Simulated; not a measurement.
## LiH (honeycomb monolayer): the band gap by level of theory

All numbers come from an electronic-structure code. No spin polarisation. The prototype was imposed, so other structures may be more stable.

LiH as a honeycomb monolayer, relaxed with r2SCAN. In-plane lattice: a = 3.088 Å, b = 3.088 Å, γ = 120.0°; thickness between the outer nuclei 0.00 Å. Li has 3 H at 1.78 Å; H has 3 Li at 1.78 Å.

```yaml
crystal:
  lattice:
    - [3.08758, 0.00000, 0.00000]
    - [-1.54379, 2.67392, 0.00000]
    - [0.00000, 0.00000, 24.60000]
  atoms:
    - { symbol: Li, position: [0.33333, 0.66667, 0.33333] }
    - { symbol: H, position: [0.66667, 0.33333, 0.33333] }
```
Periodic in the plane only; c spans the vacuum.

Gaps on the r2SCAN cell, each the least over its mesh and the special points:

| level | k mesh | gap (eV) | kind | edges | least direct gap (eV) |
| --- | --- | --- | --- | --- | --- |
| LDA | 12×12×1 | 3.30 | indirect | K → Γ | 5.24 |
| PBE | 12×12×1 | 3.48 | indirect | K → Γ | 5.36 |
| r2SCAN | 12×12×1 | 4.03 | indirect | K → Γ | 5.95 |
| r2SCANh | 6×6×1 | 4.63 | indirect | K → Γ | 6.64 |
| HSE06 | 6×6×1 | 4.49 | indirect | K → Γ | 6.56 |
| PBE0 | 6×6×1 | 5.21 | indirect | K → Γ | 7.32 |

PBE: smearing of 0.02 eV; the others have fixed occupations.
Wave cutoffs: 420 eV, 500 eV (r2SCAN, r2SCANh). Set aside, since their points miss a band edge that the other levels read or their mesh is too coarse: Hartree-Fock.

With HSE06 the valence top lies at K and the conduction bottom at Γ, 4.49 eV higher; the smallest vertical gap, at Γ, is 6.56 eV.

r2SCAN covers 55 % of the step from PBE to HSE06. All these functionals give a gap of the same kind, indirect.

The meshes of the hybrids are coarse, so their gaps aren't converged to the digits shown.

Run times: 8 timed runs behind this (inputs of 2 atoms) took 1.5 to 8.2 s of wall time each (median 4.9 s), on 2 threads of AMD EPYC 7R13 (Zen 3), plus one NVIDIA H100 GPU for 5 of the runs. Of these: LDA single point, 1.5 s on 2 threads; r2SCAN single point, 3.5 s on 2 threads; PBE0 single point, 6.5 s on one NVIDIA H100 GPU, with 2 threads; r2SCANh single point, 8.2 s on one NVIDIA H100 GPU, with 2 threads. The times give a sense of scale, and aren't a controlled comparison. The hosts were shared with other jobs. The program was a development build.
